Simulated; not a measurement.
## Lattice vibrations of MoH at Γ

Level of theory: DFT PBE, scalar-relativistic, plane waves, PAW. Plane waves to 420 eV; Γ-centred k mesh 18×18×10; Fermi-Dirac smearing of 0.15 eV. No spin polarisation. Phonons by linear response, acoustic sum rule imposed.

Equilibrium structure at this level:
```
H Mo
1.0
     2.92734    0.00000    0.00000
    -1.46367    2.53515    0.00000
     0.00000    0.00000    4.75875
H Mo
2 2
Direct
  0.00000 0.00000 0.00000
  0.00000 0.00000 0.50000
  0.33333 0.66667 0.25000
  0.66667 0.33333 0.75000
```

The cell was found from a structure generator's guess, not taken from experiment. In a metal, frequencies depend on the k mesh and the smearing, soft modes most.

**Question.** Is this structure stable against zone-centre distortions?

**Answer.** Yes, at Γ: no optical mode is imaginary. Strains and other wave vectors aren't tested by this run.

**Question.** List the optical modes at Γ (i marks imaginary ones).

**Answer.**
```
frequency (meV)  degeneracy
           20.9           2
           24.5           1
           89.7           1
           96.3           2
          108.5           2
          130.2           1
```

The PBE phonon run behind this took 7.1 min (wall time) on one thread of Arm Neoverse N1, with a peak memory of 1.8 GiB. The command was `dft run input.yaml --threads 1 --pin off --max-ram 2560MiB --backend cpu --events-out ev --progress --plain --runs-dir out`. The host was shared, so the time is rough. The program was a development build.
